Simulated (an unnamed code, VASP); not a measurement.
# HC3 (graphene armchair nanoribbon, H-capped): VASP beside the unnamed code

Wanted: the spread between two codes on one cell, functional and k mesh. The cell is taken from a series of runs on this material, whose earlier steps may have relaxed, scaled, displaced or heated it; both programs get it as it stands.

Method: plane waves, with VASP 6.6.1 beside it; PBE with D4, in the unnamed code.

## (1) The starting structure

The cell holds 80 atoms: 60 C and 20 H. Its edges and angles: a = 21.304 Å, b = 18.038 Å, c = 10.000 Å, α = 90.0°, β = 90.0°, γ = 90.0°. It derives from C (graphene). As first built, before any earlier steps moved the atoms or strained the cell (in the runner's words): graphene (a = 2.46 A), rectangular cell with x along the armchair direction; strip 8 A wide, 5 periods, edges capped with H; minimised with a classical potential. Vacuum lies along b and c. The structure's axis is a.

## (2) VASP: single point, PBE with D4

With cell and atoms fixed, the geometry can't cause a difference; cores, projectors, grids and the points listed under the comparison can.

Lines of VASP's logs that name or quote its potential files are left out.

Input file INCAR:

```
SYSTEM = HC3
PREC = Accurate
ENCUT = 520
EDIFF = 1E-06
NELM = 120
ISMEAR = 0
SIGMA = 0.025
LREAL = Auto
ALGO = Normal
GGA = PE
IVDW = 13
NBANDS = 192
LORBIT = 11
LWAVE = .FALSE.
LCHARG = .FALSE.
ISIF = 2
LASPH = .TRUE.
GGA_COMPAT = .FALSE.
EFERMI = MIDGAP
NCORE = 2
```

Input file POSCAR:

```
HC3
1.0
   21.3042000000      0.0000000000      0.0000000000
    0.0000000000     18.0379000000      0.0000000000
    0.0000000000      0.0000000000     10.0000000000
C H
60 20
Direct
    0.0329900000      0.3994200000      0.5000000000
    0.0679400000      0.3349390000      0.5000000000
    0.1320600000      0.3349390000      0.5000000000
    0.1670100000      0.3994200000      0.5000000000
    0.0332400000      0.5334410000      0.5000000000
    0.0667600000      0.4665590000      0.5000000000
    0.1332400000      0.4665590000      0.5000000000
    0.1667600000      0.5334410000      0.5000000000
    0.0320600000      0.6650610000      0.5000000000
    0.0670100000      0.6005800000      0.5000000000
    0.1329900000      0.6005800000      0.5000000000
    0.1679400000      0.6650610000      0.5000000000
    0.2329900000      0.3994200000      0.5000000000
    0.2679400000      0.3349390000      0.5000000000
    0.3320600000      0.3349390000      0.5000000000
    0.3670100000      0.3994200000      0.5000000000
    0.2332400000      0.5334410000      0.5000000000
    0.2667600000      0.4665590000      0.5000000000
    0.3332400000      0.4665590000      0.5000000000
    0.3667600000      0.5334410000      0.5000000000
    0.2320600000      0.6650610000      0.5000000000
    0.2670100000      0.6005800000      0.5000000000
    0.3329900000      0.6005800000      0.5000000000
    0.3679400000      0.6650610000      0.5000000000
    0.4329900000      0.3994200000      0.5000000000
    0.4679400000      0.3349390000      0.5000000000
    0.5320600000      0.3349390000      0.5000000000
    0.5670100000      0.3994200000      0.5000000000
    0.4332400000      0.5334410000      0.5000000000
    0.4667600000      0.4665590000      0.5000000000
    0.5332400000      0.4665590000      0.5000000000
    0.5667600000      0.5334410000      0.5000000000
    0.4320600000      0.6650610000      0.5000000000
    0.4670100000      0.6005800000      0.5000000000
    0.5329900000      0.6005800000      0.5000000000
    0.5679400000      0.6650610000      0.5000000000
    0.6329900000      0.3994200000      0.5000000000
    0.6679400000      0.3349390000      0.5000000000
    0.7320600000      0.3349390000      0.5000000000
    0.7670100000      0.3994200000      0.5000000000
    0.6332400000      0.5334410000      0.5000000000
    0.6667600000      0.4665590000      0.5000000000
    0.7332400000      0.4665590000      0.5000000000
    0.7667600000      0.5334410000      0.5000000000
    0.6320600000      0.6650610000      0.5000000000
    0.6670100000      0.6005800000      0.5000000000
    0.7329900000      0.6005800000      0.5000000000
    0.7679400000      0.6650610000      0.5000000000
    0.8329900000      0.3994200000      0.5000000000
    0.8679400000      0.3349390000      0.5000000000
    0.9320600000      0.3349390000      0.5000000000
    0.9670100000      0.3994200000      0.5000000000
    0.8332400000      0.5334410000      0.5000000000
    0.8667600000      0.4665590000      0.5000000000
    0.9332400000      0.4665590000      0.5000000000
    0.9667600000      0.5334410000      0.5000000000
    0.8320600000      0.6650610000      0.5000000000
    0.8670100000      0.6005800000      0.5000000000
    0.9329900000      0.6005800000      0.5000000000
    0.9679400000      0.6650610000      0.5000000000
    0.0474700000      0.2801910000      0.5000000000
    0.1525300000      0.2801910000      0.5000000000
    0.0525300000      0.7198090000      0.5000000000
    0.1474700000      0.7198090000      0.5000000000
    0.2474700000      0.2801910000      0.5000000000
    0.3525300000      0.2801910000      0.5000000000
    0.2525300000      0.7198090000      0.5000000000
    0.3474700000      0.7198090000      0.5000000000
    0.4474700000      0.2801910000      0.5000000000
    0.5525300000      0.2801910000      0.5000000000
    0.4525300000      0.7198090000      0.5000000000
    0.5474700000      0.7198090000      0.5000000000
    0.6474700000      0.2801910000      0.5000000000
    0.7525300000      0.2801910000      0.5000000000
    0.6525300000      0.7198090000      0.5000000000
    0.7474700000      0.7198090000      0.5000000000
    0.8474700000      0.2801910000      0.5000000000
    0.9525300000      0.2801910000      0.5000000000
    0.8525300000      0.7198090000      0.5000000000
    0.9474700000      0.7198090000      0.5000000000
```

Input file KPOINTS:

```
Automatic mesh
0
Gamma
1 1 1
0 0 0
```

PAW data sets: C and H (PBE family, release 64).

On the command line:

```sh
mpirun -np 8 vasp_gam
```

Output:

```text
[banner, memory and clock lines left out]
running    8 mpi-ranks, on    1 nodes
[...]
LDA part: xc-table for (Slater+PW92), standard interpolation
 POSCAR, INCAR and KPOINTS ok, starting setup
[...]
entering main loop
       N       E                     dE             d eps       ncg     rms          rms(c)
DAV:   1     0.290133207135E+04    0.29013E+04   -0.98896E+04   416   0.104E+03
DAV:   2     0.277217798105E+01   -0.28986E+04   -0.27079E+04   624   0.237E+02
DAV:   3    -0.645626000956E+03   -0.64840E+03   -0.64540E+03   504   0.124E+02
DAV:   4    -0.675696516630E+03   -0.30071E+02   -0.29950E+02   496   0.347E+01
[...]
DAV:  23    -0.618376828782E+03   -0.25027E-05   -0.19238E-07   272   0.724E-04    0.281E-04
DAV:  24    -0.618376829930E+03   -0.11481E-05   -0.41493E-08   296   0.415E-04    0.137E-04
DAV:  25    -0.618376830539E+03   -0.60898E-06   -0.12880E-08   272   0.249E-04
   1 F= -.62388131E+03 E0= -.62388131E+03  d E =0.000000E+00
```

From OUTCAR (step 2):

```text
  FREE ENERGIE OF THE ION-ELECTRON SYSTEM (eV)
  ---------------------------------------------------
  free  energy   TOTEN  =      -623.8813064539 eV

  energy  without entropy=     -623.8813064539  energy(sigma->0) =     -623.88130645

[... 1 further part left out ...]
```

## (3) the unnamed code: single point, PBE with D4

The unnamed code runs on its PAW soft_1 files.

The same cell, functional, mesh and smearing now go to the unnamed code.

Input file input.yaml:

```yaml
crystal:
  lattice:
    - [21.3042, 0.0, 0.0]
    - [0.0, 18.0379, 0.0]
    - [0.0, 0.0, 10.0]
  atoms:
    - { symbol: C, position: [0.03298880033045127, 0.3994201098797532, 0.5] }
    - { symbol: C, position: [0.06793965509148431, 0.3349392113272609, 0.5] }
    - { symbol: C, position: [0.13205846734446727, 0.3349392113272609, 0.5] }
    - { symbol: C, position: [0.1670093221055003, 0.3994201098797532, 0.5] }
    - { symbol: C, position: [0.03324227147698576, 0.5334434718010411, 0.5] }
    - { symbol: C, position: [0.06676148365111104, 0.46656207208156164, 0.5] }
    - { symbol: C, position: [0.13324133269496155, 0.46656207208156164, 0.5] }
    - { symbol: C, position: [0.16676054486908684, 0.5334434718010411, 0.5] }
    - { symbol: C, position: [0.03205940612649149, 0.665060788672739, 0.5] }
    - { symbol: C, position: [0.06701026088752451, 0.6005798901202468, 0.5] }
    - { symbol: C, position: [0.13298786154842707, 0.6005798901202468, 0.5] }
    - { symbol: C, position: [0.16793871630946008, 0.665060788672739, 0.5] }
    - { symbol: C, position: [0.23299161667652388, 0.3994201098797532, 0.5] }
    - { symbol: C, position: [0.2679424714375569, 0.3349392113272609, 0.5] }
    - { symbol: C, position: [0.3320612836905399, 0.3349392113272609, 0.5] }
    - { symbol: C, position: [0.36701213845157293, 0.3994201098797532, 0.5] }
    - { symbol: C, position: [0.23324039391293735, 0.5334434718010411, 0.5] }
    - { symbol: C, position: [0.2667596060870626, 0.46656207208156164, 0.5] }
    - { symbol: C, position: [0.33323945513091313, 0.46656207208156164, 0.5] }
    - { symbol: C, position: [0.3667586673050384, 0.5334434718010411, 0.5] }
    - { symbol: C, position: [0.23206222247256408, 0.665060788672739, 0.5] }
    - { symbol: C, position: [0.2670083833234761, 0.6005798901202468, 0.5] }
    - { symbol: C, position: [0.33299067789449965, 0.6005798901202468, 0.5] }
    - { symbol: C, position: [0.3679415326555327, 0.665060788672739, 0.5] }
    - { symbol: C, position: [0.43298973911247546, 0.3994201098797532, 0.5] }
    - { symbol: C, position: [0.46794059387350845, 0.3349392113272609, 0.5] }
    - { symbol: C, position: [0.5320594061264915, 0.3349392113272609, 0.5] }
    - { symbol: C, position: [0.5670102608875245, 0.3994201098797532, 0.5] }
    - { symbol: C, position: [0.4332385163488889, 0.5334434718010411, 0.5] }
    - { symbol: C, position: [0.46676242243313526, 0.46656207208156164, 0.5] }
    - { symbol: C, position: [0.5332422714769858, 0.46656207208156164, 0.5] }
    - { symbol: C, position: [0.566761483651111, 0.5334434718010411, 0.5] }
    - { symbol: C, position: [0.4320603449085157, 0.665060788672739, 0.5] }
    - { symbol: C, position: [0.4670111996695486, 0.6005798901202468, 0.5] }
    - { symbol: C, position: [0.5329888003304513, 0.6005798901202468, 0.5] }
    - { symbol: C, position: [0.5679396550914843, 0.665060788672739, 0.5] }
    - { symbol: C, position: [0.632992555458548, 0.3994201098797532, 0.5] }
    - { symbol: C, position: [0.6679387163094601, 0.3349392113272609, 0.5] }
    - { symbol: C, position: [0.732062222472564, 0.3349392113272609, 0.5] }
    - { symbol: C, position: [0.767008383323476, 0.3994201098797532, 0.5] }
    - { symbol: C, position: [0.6332413326949615, 0.5334434718010411, 0.5] }
    - { symbol: C, position: [0.6667605448690869, 0.46656207208156164, 0.5] }
    - { symbol: C, position: [0.7332403939129373, 0.46656207208156164, 0.5] }
    - { symbol: C, position: [0.7667596060870626, 0.5334434718010411, 0.5] }
    - { symbol: C, position: [0.6320584673444672, 0.665060788672739, 0.5] }
    - { symbol: C, position: [0.6670093221055003, 0.6005798901202468, 0.5] }
    - { symbol: C, position: [0.7329916166765238, 0.6005798901202468, 0.5] }
    - { symbol: C, position: [0.7679424714375568, 0.665060788672739, 0.5] }
    - { symbol: C, position: [0.8329906778944997, 0.3994201098797532, 0.5] }
    - { symbol: C, position: [0.8679415326555326, 0.3349392113272609, 0.5] }
    - { symbol: C, position: [0.9320603449085156, 0.3349392113272609, 0.5] }
    - { symbol: C, position: [0.9670111996695487, 0.3994201098797532, 0.5] }
    - { symbol: C, position: [0.8332394551309131, 0.5334434718010411, 0.5] }
    - { symbol: C, position: [0.8667586673050383, 0.46656207208156164, 0.5] }
    - { symbol: C, position: [0.9332432102590099, 0.46656207208156164, 0.5] }
    - { symbol: C, position: [0.9667624224331351, 0.5334434718010411, 0.5] }
    - { symbol: C, position: [0.8320612836905399, 0.665060788672739, 0.5] }
    - { symbol: C, position: [0.8670121384515729, 0.6005798901202468, 0.5] }
    - { symbol: C, position: [0.9329897391124754, 0.6005798901202468, 0.5] }
    - { symbol: C, position: [0.9679405938735085, 0.665060788672739, 0.5] }
    - { symbol: H, position: [0.04746951305376405, 0.2801933706251836, 0.5] }
    - { symbol: H, position: [0.15252860938218754, 0.2801933706251836, 0.5] }
    - { symbol: H, position: [0.052529548164211744, 0.7198121732574191, 0.5] }
    - { symbol: H, position: [0.14746857427173984, 0.7198121732574191, 0.5] }
    - { symbol: H, position: [0.24747232939983663, 0.2801933706251836, 0.5] }
    - { symbol: H, position: [0.35253142572826013, 0.2801933706251836, 0.5] }
    - { symbol: H, position: [0.2525323645102843, 0.7198121732574191, 0.5] }
    - { symbol: H, position: [0.3474713906178124, 0.7198121732574191, 0.5] }
    - { symbol: H, position: [0.4474704518357882, 0.2801933706251836, 0.5] }
    - { symbol: H, position: [0.5525295481642117, 0.2801933706251836, 0.5] }
    - { symbol: H, position: [0.45253048694623593, 0.7198121732574191, 0.5] }
    - { symbol: H, position: [0.547469513053764, 0.7198121732574191, 0.5] }
    - { symbol: H, position: [0.6474685742717398, 0.2801933706251836, 0.5] }
    - { symbol: H, position: [0.7525323645102843, 0.2801933706251836, 0.5] }
    - { symbol: H, position: [0.6525286093821875, 0.7198121732574191, 0.5] }
    - { symbol: H, position: [0.7474723293998367, 0.7198121732574191, 0.5] }
    - { symbol: H, position: [0.8474713906178124, 0.2801933706251836, 0.5] }
    - { symbol: H, position: [0.9525304869462359, 0.2801933706251836, 0.5] }
    - { symbol: H, position: [0.8525314257282601, 0.7198121732574191, 0.5] }
    - { symbol: H, position: [0.9474704518357882, 0.7198121732574191, 0.5] }
basis:
  ecutwfc: 420.0
kpoints:
  mp_grid:
    grid: [1, 1, 1]
hamiltonian:
  xc: pbe
  dispersion: d4
  pseudopotentials:
    kind: paw
    xc_functional: pbe
    paw:
      folder: "./paw"
scf:
  occupations:
    method: gaussian
    width: 0.025
output:
  forces: true
  eigenvalues: true
```

On the command line:

```sh
python converge.py
```

This run, without the script's others, took 5.9 s on 8 threads of AMD EPYC 9B45 (Zen 5), shared host.

## (4) Differences

Known differences besides the potentials themselves: the cutoff is 420 eV in the unnamed code and 520 eV in VASP (PREC = Accurate, projectors in real space). Total energies have different zeros and are not compared.

The two programs side by side:

| quantity | unnamed code | VASP | difference |
| --- | --- | --- | --- |
| gap on the k mesh (eV) | 1.055 | 1.054 | +0.001 |

Forces on 10 of the 80 atoms, those with the largest forces and the largest differences (eV/Å; atoms numbered as in POSCAR):

| atom | unnamed code x, y, z | VASP x, y, z |
| --- | --- | --- |
| C1 | 1.007, 0.311, 0.000 | 0.999, 0.317, 0.000 |
| C2 | 0.200, -0.908, 0.000 | 0.181, -0.929, 0.000 |
| C3 | -0.200, -0.908, 0.000 | -0.181, -0.929, 0.000 |
| C4 | -1.007, 0.311, 0.000 | -0.999, 0.317, 0.000 |
| C10 | -1.007, -0.311, 0.000 | -0.999, -0.317, 0.000 |
| C11 | 1.007, -0.311, 0.000 | 0.999, -0.317, 0.000 |
| C12 | 0.200, 0.908, 0.000 | 0.181, 0.929, 0.000 |
| C13 | 1.007, 0.311, 0.000 | 0.999, 0.317, 0.000 |
| C16 | -1.007, 0.311, 0.000 | -0.999, 0.317, 0.000 |
| C22 | -1.007, -0.311, 0.000 | -0.999, -0.317, 0.000 |

The forces differ by 9.9 meV/Å r.m.s., which is 2.1 % of the r.m.s. force of 0.461 eV/Å (both taken over all components). A gap on the mesh is an upper bound, since the band edges may lie between its points. Where the cell holds vacuum, a pressure given here is an average over it and none of the material.

## (5) Outcome

| Quantity | Value |
| --- | --- |
| r.m.s. force difference (single point, PBE with D4) | 2.1 % of the r.m.s. force |

The r.m.s. force difference is 2.1 % of the r.m.s. force (single point, PBE with D4), within the 3 % picked in this series as the mark of a large difference. How closely two codes agree says nothing of how well the functional describes the real material.

[Lines on the potential files, build, host, timing and source positions are cut from VASP's logs without a mark.]

[Logs are printed without paths, hosts, clocks, repeated set-up lines and the standing remarks that a program may print on its own settings, such as how far it seeks lower states.]

[Hosts, paths, dates, database ids (printed as entryN), source tags and the programs' standing remarks are cut or masked in the printed files.]

[VASP runs that did not converge can be left out without a line of their own.]
